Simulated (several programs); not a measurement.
**Many methods on one cell: CdO (zincblende)**

CdO built on the zincblende prototype, relaxed with r2SCAN in the unnamed code, was computed with several methods. It is cubic, F-43m (No. 216); a = 5.071 Å in the conventional setting, 16.30 Å³ an atom. Cd has 4 O at 2.20 Å; O has 4 Cd at 2.20 Å. Spin-unpolarised throughout. Whether this structure exists isn't addressed.

```cif
data_structure
_symmetry_space_group_name_H-M 'F-43m'
_symmetry_Int_Tables_number 216
_cell_length_a 5.0714
_cell_length_b 5.0714
_cell_length_c 5.0714
_cell_angle_alpha 90.000
_cell_angle_beta 90.000
_cell_angle_gamma 90.000
_cell_volume 130.43
loop_
_atom_site_label
_atom_site_type_symbol
_atom_site_symmetry_multiplicity
_atom_site_Wyckoff_symbol
_atom_site_fract_x
_atom_site_fract_y
_atom_site_fract_z
_atom_site_occupancy
Cd1 Cd 4 a 0.00000 0.00000 0.00000 1
O1 O 4 d 0.25000 0.25000 0.75000 1
```

Gaps and times are for a single point on this cell; volume and bulk modulus come from each method's own relaxation or energy curve at fixed shape. Times are rough, from shared hosts (AMD EPYC 7R43 64-Core Processor; Intel Xeon Platinum 8488C). PM6 (MOPAC), PM7 (MOPAC), GFN1-xTB (tblite), GFN2-xTB (tblite) treat a cluster of cells at its zone centre, which samples few k points: where these miss a band edge, the gap comes out too large for that reason alone. Gaps from k meshes are read at a limited set of points (mesh, symmetry points, PBE's band edges), so each method's own least gap may be somewhat smaller. xTB and the PM methods were fitted mostly to molecules, and can miss a solid's gap by electronvolts. Minimal bases can be far off for gaps. Times of the plane-wave ladder aren't listed, since it ran on unlike processors and cards. d marks a direct gap, i an indirect one (no mark: not told apart), a dash a value that wasn't computed or didn't pass its checks.

```csv
method,kind,gap (eV),own volume (Å³/atom),bulk modulus (GPa),atoms computed,processor time
PBEsol,semilocal,–,16.12,–,2,–
light PBE (260 eV and a coarse mesh),light plane-wave,0,–,–,2,0.81 s
LDA,semilocal,0,15.52,–,2,–
PBE,semilocal,0,16.91,92,2,–
GFN1-xTB (tblite),tight binding,0,–,–,cluster,–
r2SCAN,semilocal,0.06 d,16.30,108,2,–
PM7 (MOPAC),semi-empirical,7.58,–,–,cluster,–
PBE+SOC,semilocal,0.05 d,–,–,2,–
GFN2-xTB (tblite),tight binding,0,16.02,27,cluster,–
PM6 (MOPAC),semi-empirical,3.00,–,–,cluster,–
PBE/single zeta (GPAW),small basis,0.03 d,–,–,2,–
PBE/SZV (CP2K),small basis,0,17.71,89,2,–
PBE/DZVP (CP2K),small basis,0,17.22,88,2,–
HSE06,hybrid,0.99 d,16.33,–,2,–
PBE0,hybrid,1.64 d,–,–,2,–
HSE06+SOC,hybrid,0.97 d,–,–,2,–
```

Against HSE06 (0.99 eV) and with closed or daggered gaps left aside, the nearest gap at the points sampled is that of HSE06+SOC (-0.02 eV) and the farthest that of PM7 (MOPAC) (+6.59 eV). HSE06 is only a yardstick of convenience, and nearness to it can be luck.

Volumes against r2SCAN's: PBEsol -1.1 %, LDA -4.8 %, PBE +3.7 %, GFN2-xTB (tblite) -1.7 %, PBE/SZV (CP2K) +8.6 %, PBE/DZVP (CP2K) +5.6 %, HSE06 +0.2 %.

With PBE the bands overlap or touch, or nearly. Semilocal functionals can close a real gap, so this doesn't show a metal; small gaps of other methods may in turn close between the points read or with spin-orbit coupling, and the solid may be a semimetal.

Only the rows marked +SOC include spin-orbit coupling.
